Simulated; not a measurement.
## Screening candidate structures of AlRu4

All numbers below come from DFT PBE, scalar-relativistic, plane waves, PAW. Each cell gets a short relaxation within its symmetry: 420 eV, a coarse mesh through Γ, smearing of 0.2 eV, at most 16 steps to 0.08 eV/Å and 0.8 GPa. No spin polarisation. Energies are free energies per atom, good to about 0.1 eV/atom between metallic cells, end volumes are rough, and groups of ends are read at 0.1 Å.

The candidates are structure types from databases with the species swapped, cells proposed by chemical analogy and random cells on Wyckoff sites, with guessed sizes.

| # | made from | sites | V start (Å³/atom) |
| --- | --- | --- | --- |
| 1 | SiF4 cell (I-43m) | Al 2a; Ru 8c | 17.8 |
| 2 | Co4H cell (P-3m1) | Al 1a; Ru 2d, 2d | 12.4 |
| 3 | random sites (Pm-3m) | Al 1a; Ru 1b, 3c | 14.0 |
| 4 | NiHg4 cell (Im-3m) | Al 2a; Ru 8c | 13.2 |
| 5 | random sites (P-6m2) | Al 1f; Ru 2g, 2i | 16.1 |
| 6 | random sites (P4/mmm) | Al 1d; Ru 4m | 13.5 |
| 7 | proposed by analogy (P-3m1) | Al 1a; Ru 2d, 2d | 13.2 |
| 8 | proposed by analogy (I4/m) | Al 2a; Ru 8h | 13.2 |
| 9 | NbF4 cell (I4/mmm) | Al 2a; Ru 4c, 4e | 15.0 |
| 10 | proposed by analogy (P2_1/m) | Al 2e; Ru 2e, 2e, 2e, 2e | 13.2 |
| 11 | random sites (P6/mmm) | Al 1b; Ru 2c, 2e | 15.4 |
| 12 | random sites (F-43m) | Al 4b; Ru 16e | 13.6 |
| 13 | random sites (P6/mmm) | Al 1b; Ru 4h | 14.5 |
| 14 | random sites (P6/mmm) | Al 1b; Ru 3g, 1a | 14.6 |
| 15 | random sites (F-43m) | Al 4a; Ru 16e | 17.0 |
| 16 | random sites (P6_3/mmc) | Al 2d; Ru 6h, 2b | 16.9 |
| 17 | random sites (P4/mmm) | Al 1a; Ru 4m | 15.6 |

Q: Which candidates end lowest after the short relaxation, and how do the others rank?

A: The lowest end has space group P-3m1 (No. 164) and 13.9 Å³/atom; candidates 2 and 7 both fall into it. The lowest start before relaxing, candidate 7, is one of them. 2 other ends lie within 0.1 eV/atom of it, so the top isn't resolved yet.

```tsv
#	E start (eV/atom)	E end (eV/atom)	end group	V end (Å³/atom)	finished	same end as
7	0.03	0.00	P-3m1	13.9	yes	-
2	1.91	0.00	P-3m1	13.9	yes	7
10	0.07	0.03	P2_1/m	13.9	yes	-
8	0.09	0.05	I4/m	13.9	yes	-
13	2.39	0.54	P6/mmm	16.6	yes	-
6	11.41	0.89	P4/mmm	17.1	yes	-
12	3.96	0.91	F-43m	17.9	yes	-
15	4.38	0.91	F-43m	17.9	yes	12
9	2.14	1.12	I4/mmm	15.8	yes	-
5	2.15	1.13	P-6m2	21.7	yes	-
11	3.67	1.14	P6/mmm	21.8	yes	-
1	6.33	1.24	Im-3m	16.5	yes	-
4	1.78	1.26	Im-3m	16.6	yes	1
17	2.89	1.40	P4/mmm	22.3	yes	-
14	6.83	1.53	P6/mmm	19.4	yes	-
3	2.90	1.68	Pm-3m	19.4	yes	-
16	4.92	2.35	P6_3/mmc	25.7	yes	-
```

Energies count from the lowest end; groups are read at 0.1 Å. Ends are matched loosely, so a merged end can be a slightly distorted copy, and ends listed apart can be strained forms of one structure.

A magnetic state wasn't ruled out in cells without spin, among them P2_1/m. The runs shown took about 8.7 CPU minutes on Arm Neoverse V2, a shared host. Some structure types and database cells were kept out of the candidates from the start, so a known form may be missing.
